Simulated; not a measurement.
Method: DFT PBE, scalar-relativistic, plane waves, PAW. All cells share a 420 eV cutoff and Γ-centred k meshes spaced at most about 0.3 Å⁻¹ (about 0.25 or finer for metals, 2π included). No spin polarisation.

Temperature and zero-point effects are left out.

Question: Which of these relaxed structures of TiMoSe₃ is the lowest in energy?
A. Space group P-6m2 (No. 187), hexagonal, a = 4.066 Å, c = 7.394 Å. Around Ti lie 6 Se at 2.72 Å; around Mo lie 3 Se at 2.35 Å and 6 Se at 3.30 Å; Se on a site of symmetry 3m is surrounded by 3 Ti at 2.72 Å, 1 Se at 2.76 Å, 3 Se at 3.30 Å and 3 Mo at 3.30 Å; Se on a site of symmetry -6m2 has 3 Mo at 2.35 Å and 6 Se at 3.30 Å.
B. Space group P-1 (No. 2), triclinic, a = 6.234 Å, b = 6.318 Å, c = 6.750 Å, α = 62.4°, β = 64.5°, γ = 64.4°. Ti is surrounded by 6 Se at 2.53–2.68 Å and 1 Mo at 2.77 Å; Mo has 6 Se at 2.49–2.75 Å, 1 Ti at 2.77 Å and 1 Mo at 2.85 Å; around Se on its first site lie 2 Ti at 2.58–2.62 Å and 2 Mo at 2.62–2.67 Å; around Se on its second site lie 2 Ti at 2.56 Å, 1 Mo at 2.58 Å and 1 Mo at 2.75 Å; 1 more site not described.

Answer: B. The other, A, lies 0.68 eV/atom higher. Counting Se atoms around Mo and Ti (those within 1.25 times the shortest such distance or 1.15 times the sum of covalent radii): B has Ti 6, Mo 6; A has Ti 6, Mo 3. Origin: A, invented; B, invented, then shaken at random and relaxed again.

Cells relaxed within their symmetry can be saddle points. Some structure types and database cells were kept out of the candidates from the start, so a known form may be missing.
